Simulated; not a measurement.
**Trial structures of Hf2TaN3: starts and ends**

Level of theory: DFT PBE, scalar-relativistic, plane waves, PAW. All cells share a 420 eV cutoff and Γ-centred k meshes spaced at most about 0.3 Å⁻¹ (about 0.25 or finer for metals, 2π included). Collinear spin in cells that started with moments and kept them past the coarse steps, no spin elsewhere.

Each guess was relaxed in cell and atoms at zero pressure, within the symmetry of its start. Temperature and zero-point effects are left out. Coordination counts N atoms around Hf and Ta (those within 1.25 times the shortest such distance or 1.15 times the sum of covalent radii, 1.27 where that leaves under three; a plus sign parts nearer from farther groups; the shortest distance is added where it exceeds 1.18 times the sum of covalent radii; a slash parts the counts of unlike sites).

| guess | made from | start group | V start (Å³/atom) | end group | V end (Å³/atom) | coordination at the end | gap on mesh (eV) | largest moment (μB) | E over the lowest end (meV/atom) |
| --- | --- | --- | --- | --- | --- | --- | --- | --- | --- |
| 1 | Dy2CuAg3 type | P4mm | 14.4 | P4mm | 12.8 | Hf 5/6, Ta 4+1 | 0 | - | 0 |
| 2 | Ti2Be3Ga type | R-3m | 15.3 | ? | ? | ? | ? | ? | ? |
| 3 | LaAl3Pd2 type | P6/mmm | 15.0 | P6/mmm | 13.5 | Hf 6, Ta 12 from 3.2 Å | 0 | 0.9 | 746 |
| 4 | random cell | P6/mmm | 14.3 | P6/mmm | 13.0 | Hf 2+3, Ta 2+6 | 0 | - | 1297 |

Guess 2 as it starts:

```cif
data_structure
_symmetry_space_group_name_H-M 'P 1'
_symmetry_Int_Tables_number 1
_cell_length_a 5.0962
_cell_length_b 5.0962
_cell_length_c 5.0962
_cell_angle_alpha 59.193
_cell_angle_beta 59.193
_cell_angle_gamma 59.193
_cell_volume 91.87
loop_
_atom_site_label
_atom_site_type_symbol
_atom_site_fract_x
_atom_site_fract_y
_atom_site_fract_z
_atom_site_occupancy
Hf1 Hf 0.12477 0.12477 0.12477 1
Hf2 Hf 0.87523 0.87523 0.87523 1
Ta1 Ta 0.50000 0.50000 0.50000 1
N1 N 0.00000 0.50000 0.50000 1
N2 N 0.50000 0.00000 0.50000 1
N3 N 0.50000 0.50000 0.00000 1
```

**Question.** Fill in the missing row: what does this guess relax into, and where does it rank?

**Answer.** It ends in space group R-3m (No. 166), with a = 5.588 Å, c = 9.025 Å, 13.6 Å³/atom and no gap, without spin. It lies 0.60 eV/atom over the lowest end, above guess 1 and below guess 3. Counting N atoms around Hf and Ta, this end has Hf 3, Ta 6 and the lowest (guess 1) has Hf 5/6, Ta 4+1.

```cif
data_structure
_symmetry_space_group_name_H-M 'R-3m:H'
_symmetry_Int_Tables_number 166
_cell_length_a 5.5882
_cell_length_b 5.5882
_cell_length_c 9.0245
_cell_angle_alpha 90.000
_cell_angle_beta 90.000
_cell_angle_gamma 120.000
_cell_volume 244.06
loop_
_atom_site_label
_atom_site_type_symbol
_atom_site_symmetry_multiplicity
_atom_site_Wyckoff_symbol
_atom_site_fract_x
_atom_site_fract_y
_atom_site_fract_z
_atom_site_occupancy
Hf1 Hf 6 c 0.33333 0.66667 0.85083 1
Ta1 Ta 3 b 0.33333 0.66667 0.16667 1
N1 N 9 e 0.00000 0.50000 0.00000 1
```

Energies over the elements count from the elements' standard structures at the same level (N₂ as a molecule), with no fitted energy shifts.

**Question.** Is the lowest end bound against the elements?

**Answer.** Yes: its formation energy is −1.19 eV/atom. A negative formation energy is needed for stability but isn't enough: competing phases decide.

Spin–orbit coupling, which can matter for Hf and Ta, is left out. The magnetic state reached may not be the lowest. Cells relaxed within their symmetry can be saddle points. A lower structure may well exist outside this small set. Some candidate types were left out of the draw beforehand, so a known form may be missing.

Time and hardware: 4 of the runs behind this (PBE cell relaxation; inputs of 6 atoms) took 67 s to 3.8 min of wall time each, on one thread of Intel Xeon 6975P-C (Granite Rapids). Launch command: `dft run input.yaml --threads 1 --pin off --max-ram 2560MiB --backend cpu --events-out ev --progress --plain --runs-dir out`. The hosts were shared with other jobs. The program was a development build.
